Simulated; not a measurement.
Theory: DFT PBE, scalar-relativistic, plane waves, PAW. All cells share a 420 eV cutoff and Γ-centred k meshes spaced at most about 0.3 Å⁻¹ (about 0.25 or finer for metals, 2π included). No spin polarisation.

These are static total energies at zero pressure.

Task: Which of these relaxed structures of Ge₃Te₂O is the lowest in energy?
A.

```
Ge Te O
1.0
     3.98137    0.00000    0.00000
    -1.99069    3.44797    0.00000
     0.00000    0.00000    9.49562
Ge Te O
3 2 1
Direct
  0.33333 0.66667 0.38939
  0.66667 0.33333 0.61061
  0.00000 0.00000 0.00000
  0.33333 0.66667 0.80629
  0.66667 0.33333 0.19371
  0.00000 0.00000 0.50000
```

B.

```
Ge Te O
1.0
     3.29661    0.00000    0.00000
     0.00000    3.29661    0.00000
     0.00000    0.00000   11.90450
Ge Te O
3 2 1
Direct
  0.50000 0.00000 0.42833
  0.00000 0.50000 0.57167
  0.00000 0.00000 0.00000
  0.50000 0.00000 0.73555
  0.00000 0.50000 0.26445
  0.50000 0.50000 0.00000
```

Result: A. The other, B, lies 179 meV/atom higher. Forms: A P-3m1; B P-4m2. Counting Ge or Te atoms around O (for each partner element, those within 1.25 times its shortest distance or 1.15 times the sum of covalent radii, where it is the nearest in units of that sum or under 1.3; the shortest distance is added where it exceeds 1.18 times the sum of covalent radii): A has O 6 from 2.5 Å; B has O 4 from 2.3 Å. Both come from invented guesses. The lowest form computed isn't among them: it has space group P4/nmm (No. 129), 26.6 Å³/atom and lies 171 meV/atom below the best shown.

No dispersion correction is applied, so the spacing and binding between layers, chains or molecules are poorly described (P-4m2), and this can change margins and order among such cells. These runs have no spin–orbit coupling, which can matter for Te. Cells relaxed within their symmetry can be saddle points. Some structure types and database cells were kept out of the candidates from the start, so a known form may be missing.
